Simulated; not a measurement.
GaAs3 polymorphs, one row open

Theory: DFT PBE, scalar-relativistic, plane waves, PAW. Settings: cutoff 420 eV, Γ-centred meshes spaced at most about 0.3 Å⁻¹, and about 0.25 Å⁻¹ or finer for metals (2π included), Gaussian smearing. No spin polarisation.

These are static total energies at zero pressure. Rows are sorted by volume; energies count from the lowest form computed. Coordination counts As atoms around Ga (those within 1.25 times the shortest such distance or 1.15 times the sum of covalent radii). The table shows 5 of 9 forms computed.

```tsv
row	form	source	atoms	coordination	V (Å³/atom)	gap on mesh (eV)	ΔE (meV/atom)
1	P4/mmm	invented	4	Ga 4	20.2	0	165
2	P3m1	invented	8	Ga 4	22.9	0.13	0
3	P3m1	invented	4	Ga 4	23.1	0.13	26
4	R3m	invented	4	Ga 4	23.7	0.30	?
5	P6_3/mmc	invented	8	Ga 3	25.2	0	218
```

The cell of row 4:

```cif
data_structure
_symmetry_space_group_name_H-M 'P 1'
_symmetry_Int_Tables_number 1
_cell_length_a 7.4443
_cell_length_b 7.4443
_cell_length_c 7.4443
_cell_angle_alpha 30.632
_cell_angle_beta 30.632
_cell_angle_gamma 30.632
_cell_volume 94.96
loop_
_atom_site_label
_atom_site_type_symbol
_atom_site_fract_x
_atom_site_fract_y
_atom_site_fract_z
_atom_site_occupancy
Ga1 Ga 0.61498 0.61498 0.61498 1
As1 As 0.49384 0.49384 0.49384 1
As2 As 0.99190 0.99190 0.99190 1
As3 As 0.76928 0.76928 0.76928 1
```

Problem. Estimate the missing energy, and say where the row ranks.

Solution. 45 meV/atom, which puts it above row 3 and below row 1. Counting As atoms around Ga, row 4 and the lowest form (row 2) both have Ga 4. Row 4 and the lowest form (row 2) both hold As–As nets.

An observed structure of this formula, if there is one, may be missing.

Weakly bound directions are ill-defined at this level, which has no dispersion term (P3m1 at 22.9 Å³/atom, P3m1 at 23.1 Å³/atom, R3m, P6_3/mmc), and this can change margins and order among such cells. Kohn–Sham gaps at this level usually fall short of measured ones. Cells relaxed within their symmetry can be saddle points. Some candidate types were left out of the draw beforehand, so a known form may be missing.

The estimate of 45 meV/atom is plausible because the row 4 cell satisfies ordinary valence rules. Its coordinates describe a buckled arsenic sheet joined through Ga–As bonds to a GaAs bilayer. Gallium and the arsenic beneath it each form four bonds, while the remaining arsenic atoms form three and keep a lone pair. This uses all the valence electrons in bonds and lone pairs, consistent with the gap of 0.30 eV. The computed energies fit this picture: both gapped forms lie well below the two metallic ones. Fourfold gallium alone isn't enough, since P4/mmm has it too and still lies at 165 meV/atom; its arsenic framework probably leaves the bonding electrons less well localised. Placing row 4 below the metals is therefore better founded than placing it above row 3, which bond counting can't settle. None of these energies shows whether GaAs3 would resist separation into zinc-blende GaAs and elemental arsenic.
